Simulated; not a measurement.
**Stability checks on a candidate for CaO**

The cell was reached from a generator's guess, though it ends in a space group that the Crystallography Open Database lists for this formula.

Level of theory: DFT PBE, scalar-relativistic, plane waves, PAW. Plane waves to 420 eV, an 8×8×8 mesh through Γ for the 2-atom cell and 0.02 eV Gaussian smearing; no spin polarisation.

```
Ca O
1.0
     0.00000    2.41549    2.41549
     2.41549    0.00000    2.41549
     2.41549    2.41549    0.00000
Ca O
1 1
Direct
  0.50000 0.50000 0.50000
  0.00000 0.00000 0.00000
```

The zero of energy is the elements' standard structures at the same level (O₂ as a molecule); no fitted shifts are applied.

Question: These tests were run: energy against the elements; random kick, then relaxation without symmetry; phonons on a 4×4×4 q mesh; elastic tensor. What do they show?

Answer:

```csv
test,result
energy against the elements,−2.947 eV/atom
"random kick, then relaxation without symmetry",returns
phonons on a 4×4×4 q mesh,no imaginary mode on the mesh
elastic tensor,least eigenvalue 76 GPa
```

It fails none of these tests. Whether a mixture of other phases lies lower isn't tested here.

The kick test ran on a coarse mesh. The run for the phonons used an 8×8×8 k mesh. The run for the elastic tensor used an 8×8×8 k mesh.

Wall time of the runs, where recorded: PBE cell relaxation (3 runs, 2 to 4 atoms), 1.2 to 63 s each; PBE single point (4 atoms), 4.2 s; PBE elastic-constant run (2 atoms), 6.5 s; PBE phonon run, 2.5 min. They ran on one thread of Arm Neoverse V1. Each time covers all that its run computed. The hosts were shared, so the times are rough. The program was a development build.
